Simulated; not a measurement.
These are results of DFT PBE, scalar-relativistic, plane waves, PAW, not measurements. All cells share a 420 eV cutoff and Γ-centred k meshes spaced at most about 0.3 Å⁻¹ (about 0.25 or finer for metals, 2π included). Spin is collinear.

Each guess is relaxed in cell and atoms at zero pressure, on a coarse mesh first where it starts far from rest and then on a converged one. The steps can't lower the symmetry of the start, but it can rise. Energies are static (0 K, no zero-point motion).

Two unrelaxed guesses for Ca3SiN:

A.

```
Ca Si N
1.0
     4.29295    0.00000    0.00000
     0.00000    4.29295    0.00000
     0.00000    0.00000    4.29295
Ca Si N
3 1 1
Direct
  0.50000 0.00000 0.00000
  0.00000 0.50000 0.00000
  0.00000 0.00000 0.50000
  0.00000 0.00000 0.00000
  0.50000 0.50000 0.50000
```

B.

```
Ca Si N
1.0
     3.02871   -3.06527    0.00000
     3.02871    3.06527    0.00000
     0.00000    0.00000    4.31514
Ca Si N
3 1 1
Direct
  0.00000 0.00000 0.00000
  0.00000 0.50000 0.50000
  0.50000 0.00000 0.50000
  0.00000 0.00000 0.50000
  0.50000 0.50000 0.00000
```

Question: Which guess leads to the lower structure, and by how much?

Answer: Both fall into one structure. A: Pm-3m at 15.8 Å³/atom → Pm-3m (antiperovskite type) at 33.9 Å³/atom; B: Cmmm at 16.0 Å³/atom → Pm-3m (antiperovskite type) at 33.9 Å³/atom. Conventional cell: a = 5.534 Å. Ca is surrounded by 2 Si at 2.77 Å, 4 N at 3.91 Å and 8 Ca at 3.91 Å; Si has 6 Ca at 2.77 Å; around N lie 12 Ca at 3.91 Å (long contacts).

```cif
data_structure
_symmetry_space_group_name_H-M 'P 1'
_symmetry_Int_Tables_number 1
_cell_length_a 5.5337
_cell_length_b 5.5337
_cell_length_c 5.5337
_cell_angle_alpha 90.000
_cell_angle_beta 90.000
_cell_angle_gamma 90.000
_cell_volume 169.45
loop_
_atom_site_label
_atom_site_type_symbol
_atom_site_fract_x
_atom_site_fract_y
_atom_site_fract_z
_atom_site_occupancy
Ca1 Ca 0.00000 0.00000 0.50000 1
Ca2 Ca 0.00000 0.50000 0.00000 1
Ca3 Ca 0.50000 0.00000 0.00000 1
Si1 Si 0.00000 0.00000 0.00000 1
N1 N 0.50000 0.50000 0.50000 1
```

Ends held by symmetry can be saddle points. This end isn't the lowest form computed: that has the antiperovskite type, space group Pm-3m (No. 221) and lies 1.29 eV/atom below it. Even the lowest of the cells shown lies +0.66 eV/atom against the elements. The magnetic state reached may not be the lowest. Some candidate types were left out of the draw beforehand, so a known form may be missing.
